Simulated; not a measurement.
**TiSe in the zincblende structure**

Level of theory: DFT, PBE, scalar-relativistic, collinear spin; plane waves to 420 eV with PAW datasets, 10×10×10 k-mesh, Gaussian smearing of 0.05 eV; PAW files: the program's generated set soft_2.

```
CELL_PARAMETERS angstrom
0.00000 2.90749 2.90749
2.90749 0.00000 2.90749
2.90749 2.90749 0.00000
ATOMIC_POSITIONS crystal
Ti 0.00000 0.00000 0.00000
Se 0.25000 0.25000 0.25000
```

This is a trial structure; measured cells of the compound in the Crystallography Open Database are in space groups Pnma, P63/mmc.

Magnetic state: ferromagnetic, site spin moments Ti 1.04 μB.

The cell is relaxed to zero pressure at this level.

The cell has space group F-43m (read at 0.01 Å). In it the stress is 0.06, 0.06, 0.06, 0.00, 0.00, 0.00 GPa and the largest force component 0.000 eV/Å. Each change below starts from this cell, without further relaxation. Stress is in GPa, positive in compression, in the order xx, yy, zz, yz, xz, xy; energies are counted from the cell above and are free energies with the smearing's entropy, which match forces and stress in a metal.

Q: What happens when atom 2 (Se) is moved by 0.05 Å along z?

A: The energy changes by 6.9 meV per cell, and the force on it along the shift is -0.282 eV/Å (−F/u = 5.64 eV/Å²). Stress: 0.14, 0.14, 0.00, 0.00, 0.00, -1.93.
| atom | Fx (eV/Å) | Fy | Fz |
| --- | --- | --- | --- |
| Ti1 | 0.000 | 0.000 | 0.282 |
| Se2 | 0.000 | 0.000 | -0.282 |
In a harmonic crystal the energy would rise by −½F·u = ½ × 5.64 × 0.05² eV = 7.0 meV, which matches.

Q: One atom was moved along a Cartesian axis, and these forces appeared. Which atom, and about how far?
| atom | Fx (eV/Å) | Fy | Fz |
| --- | --- | --- | --- |
| Ti1 | 0.000 | 0.466 | 0.000 |
| Se2 | 0.000 | -0.466 | 0.000 |

A: Atom 2 (Se) is moved by 0.08 Å along y; the energy changes by 18.1 meV per cell. Moving the other atom the opposite way is the same thing.

Q: What stress follows from an engineering strain of -1 % in yy, atoms carried along?

A: 0.57, 0.58, 0.57, 0.00, 0.00, 0.00 GPa; the energy changes by 1.0 meV per cell. Spin moments: Ti 1.00 μB.
The change of the stress over the strain gives a clamped-atom stiffness of about 53 GPa for this component, a secant value that lies under the elastic constant in tension and over it in compression, by several per cent for each per cent of strain.

Q: What stress follows from an engineering strain of -1 % in xz, atoms carried along?

A: 0.06, 0.07, 0.06, 0.00, 0.45, 0.00 GPa; the energy changes by 0.7 meV per cell.
| atom | Fx (eV/Å) | Fy | Fz |
| --- | --- | --- | --- |
| Ti1 | 0.000 | -0.120 | 0.000 |
| Se2 | 0.000 | 0.120 | 0.000 |
The change of the stress over the strain gives a clamped-atom stiffness of about 45 GPa for this component.

Q: All atoms and the cell are disturbed at random:
```xyz
2
Lattice="-0.0493 2.9374 2.9532 2.8792 -0.0008 2.9046 2.9230 2.9326 -0.0445" Properties=species:S:1:pos:R:3 pbc="T T T"
Ti    0.0386   -0.1025    0.1002
Se    1.3996    1.5698    1.3531
```
Give the energy change, the stress and the forces.

A: 160.8 meV per cell; stress 0.45, -0.55, -0.87, 0.62, -4.17, 5.62 GPa.
```
atom  Fx (eV/Å)      Fy      Fz
 Ti1      0.225   0.714  -1.045
 Se2     -0.225  -0.714   1.045
```

The run wasn't fully tested for a lower electronic state. Site moments are of spin, integrated over atomic spheres.

Timing: 6 timed runs behind this (inputs of 2 atoms) took 18 to 75 s of wall time each (median 29 s), on 2 threads of Arm Neoverse V2. Launch command: `dft run input.yaml --threads 2 --pin off --max-ram 2662MiB --backend cpu --events-out ev --progress --plain --runs-dir out`. The hosts were shared with other jobs. The program was a development build.
